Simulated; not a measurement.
A crystal relaxed with r2SCAN in a PAW code has space group P6_3/mmc (No. 194) and a = 4.123 Å, c = 7.334 Å.

```tsv
atom	site	x	y	z
Xx	2a	0.0000	0.0000	0.0000
S	2c	0.3333	0.6667	0.2500
```

The r2SCAN gap is indirect, 0.237 eV (Γ to M), below the direct gap of 0.240 eV at Γ. Least and direct gap differ so little that the kind isn't settled. The lowest empty level at Γ lies only 3 meV higher, so the place of the conduction bottom isn't settled. HSE06 gives a direct gap of 0.33 eV at Γ. The lowest empty level at M lies only 37 meV higher, so the place of the conduction bottom isn't settled. Meshes: r2SCAN 12×12×4, HSE06 6×6×2.

Q: Which element is Xx?
A. Pb
B. Si
C. Ge
D. C

A: A. Xx is Pb: PbS built on the NiAs prototype. Around Pb lie 6 S at 3.00 Å; around S lie 6 Pb at 3.00 Å.

Values at 0 K without nuclear motion; spin polarisation is off, and the phase may be a hypothetical one.

Spin-orbit coupling is left out; in compounds of Pb, Bi, Tl or Hg it can lower a gap by up to about 1 eV, split its edges or invert the bands.

The meshes of the hybrids are coarse, so their gaps aren't converged to the digits shown.

Timing: 7 timed runs behind this (inputs of 4 atoms) took 5 to 82 s of wall time each (median 16 s), on 2 threads of Arm Neoverse V1. Of these: r2SCAN single point, 13 s; r2SCAN relaxation, 16 s; HSE06 single point, 82 s. Each time covers all that its run computed. The hosts were shared, and the program was a development build.
